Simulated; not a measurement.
YSe in the PbO-type structure

The computed numbers are results of PBE, scalar-relativistic (no spin polarisation) in a plane-wave PAW code at 420 eV, Γ-centred 8×8×6 mesh, 0.05 eV Gaussian smearing. The datasets are the program's generated set soft_2.

```
Y Se
1.0
     5.56158    0.00000    0.00000
     0.00000    5.56158    0.00000
     0.00000    0.00000    3.93751
Y Se
2 2
Direct
  0.50000 0.00000 0.10824
  0.00000 0.50000 0.89176
  0.00000 0.00000 0.00000
  0.50000 0.50000 0.00000
```

The start was a prototype's sites filled with these elements. The Crystallography Open Database lists the compound in space group Fm-3m (rock salt), so this is a trial structure.

The run above is the reference. The same cell was run again with other input settings; several of them aren't fit for production, so the rows show the settings' effect and aren't properties of the material.

```tsv
keys changed	outcome	ΔE (meV/atom)	P (GPa)	gap on the mesh (eV)	cell moment (μB)	largest force component (eV/Å)	SCF iterations	rough core-seconds	new warnings
none (reference)	converged	0.0	0.0	metal	–	0.000	–	–	–
scf.occupations.method: "gaussian" → "methfessel_paxton"; scf.occupations.width: 0.05 → 0.1; kpoints.mp_grid.shift: [0.5, 0.5, 0.5]	converged	9.8	-0.4	metal	–	0.071	7	6	–
hamiltonian.pseudopotentials: {"kind": "paw", "source": "jth"}; scf.lower_state_search: "off"	converged	–	0.0	metal	–	0.004	8	7	cutoff below recommended; radial quadrature taken
crystal.symmetry: {"detect": false}; kpoints.mp_grid.grid: [8, 8, 6] → [3, 3, 2]	converged	-37.7	0.3	metal	–	0.136	8	3	–
scf.occupations.width: 0.05 → 0.01	converged	0.0	0.0	metal	–	0.006	7	10	–
scf.initial_density.chi_scale: 0.3; crystal.symmetry: {"detect": false}	converged	0.0	0.0	metal	–	0.000	10	80	–
scf.eigensolver.kind: "davidson"; basis.precision: "f64"	converged	0.0	0.0	metal	–	0.000	8	14	–
```

These changes also left energy (to 0.1 meV/atom), pressure, gap, moment and forces as in the reference: scf.algorithm: "direct_min".

ΔE is the energy with the smearing extrapolated to zero. It is left out where the change alters the Hamiltonian or the spin treatment. The varied runs start from atomic densities (corrected by the program's trained start where that serves), with the default search for lower states unless a row changes it.

What happens with these changes: crystal.symmetry: {"detect": false}; hamiltonian.xc: "pbe" → "lda"; kpoints.mp_grid.grid: [8, 8, 6] → [3, 3, 2]?

outcome converged, P (GPa) -3.7, gap on the mesh (eV) metal, largest force component (eV/Å) 0.330, SCF iterations 8, rough core-seconds 3.

What happens with these changes: scf.occupations.width: 0.05 → null; scf.occupations.method: "gaussian" → "tetrahedron"; accuracy: "high"?

outcome converged, ΔE (meV/atom) 1.7, P (GPa) -0.1, gap on the mesh (eV) metal, largest force component (eV/Å) 0.008, SCF iterations 10, rough core-seconds 13, new warnings band table not solved further; tetrahedron derivatives may miss energy slope.

Changing scf.algorithm only steers the path to self-consistency, so the energy stays within 0.5 meV/atom.

Other pseudopotential files need their own cutoff; where it is too low, pressure and moments show the cutoff and not the files.

Hardware for the timed runs behind this: 2 threads of Arm Neoverse V2. The hosts were shared, and the program was a development build.
